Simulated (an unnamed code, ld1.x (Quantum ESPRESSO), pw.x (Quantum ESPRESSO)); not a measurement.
# beryllium (Be): does the RRKJ potential hold in the solid?

| Property | Result |
| --- | --- |
| Element | beryllium (Be) |
| Generator | ld1.x (Quantum ESPRESSO) 7.5 |
| Type | norm-conserving RRKJ (Kleinman–Bylander form) |
| Functional | PBE |
| Relativity | scalar-relativistic |
| Frozen core | [He] |
| Valence charge | 2 |
| Reference configuration | 2s2 2p0 |
| Partial waves | 2s (bound): rc 2.30 bohr; 2p (bound, empty): rc 4.20 bohr; 3d channel at 0.45 Ry: rc 4.20 bohr |
| Local potential | the d channel |
| Core correction | none |

Atomic tests: cutoffs needed: 12 Ry and 18 Ry (the cutoffs (Ry, on a coarse ladder) from which the occupation-weighted sum of valence levels, in a spherical-Bessel basis at the reference potential, stays within 10 and 1 mRy of its value at 400 Ry); ghost test: no extra level below or beside the all-electron valence levels (s, p, d, f tested) (spherical-Bessel basis up to 400 Ry, 20 bohr box); largest excitation error: -215 meV (all-electron minus pseudo) for 2s0 2p1, out of 5 test configurations.

Crystal test: bcc Be in pw.x 7.5, no spin, 18³ k-points, Fermi–Dirac smearing 0.01 Ry, cutoffs 35/140 Ry. The reference is all-electron LAPW (unnamed code) with the same functional, mesh and smearing; V0 and B0 come from Birch–Murnaghan fits to the pressures at five volumes. Errors are pseudo minus all-electron; Δ is the rms difference of the E(V) curves that follow from these fits, minima aligned, over ±6 % about the mean V0. Mesh and smearing are coarse, so the numbers serve the comparison and aren't converged zero-temperature values; the lattice is a test structure that the element need not adopt.

All-electron: a0 = 2.501 Å (V0 = 7.82 Å³/atom), B0 = 122.0 GPa.

Task: How far does the potential miss the all-electron equation of state?

Result: mean pressure error (GPa): -74.52. The pressure does not cross zero within the volumes sampled, so no fit is given. The largest radius (4.20 bohr) exceeds half the bond length (2.05 bohr), so the spheres overlap, which is one possible source of error among others. This is a poor potential for the solid. The pseudo pressure rises with volume over the whole range, a mechanical instability.

```
V (Å³/atom)  P all-electron (GPa)  P pseudo (GPa)
      7.430                  6.89          -78.40
      7.625                  3.27          -76.26
      7.821                  0.04          -74.11
      8.017                 -2.85          -71.99
      8.212                 -5.43          -69.90
```

Task: At the middle volume, how do free energy and pressure move when the wave cutoff is lowered (ecutrho kept at four times it)?

Result:

| cutoff (Ry) | shift of F (meV/atom) | shift of P (GPa) |
| --- | --- | --- |
| 16 | +4.7 | -0.47 |
| 21 | +0.5 | -0.01 |
| 28 | +0.3 | -0.00 |

The run at the middle volume (195 k-points, 6 iterations) took about 3.6 s on one core of a shared host (Intel(R) Xeon(R) Processor @ 2.60GHz, 24 threads, 32 GiB, load 9).
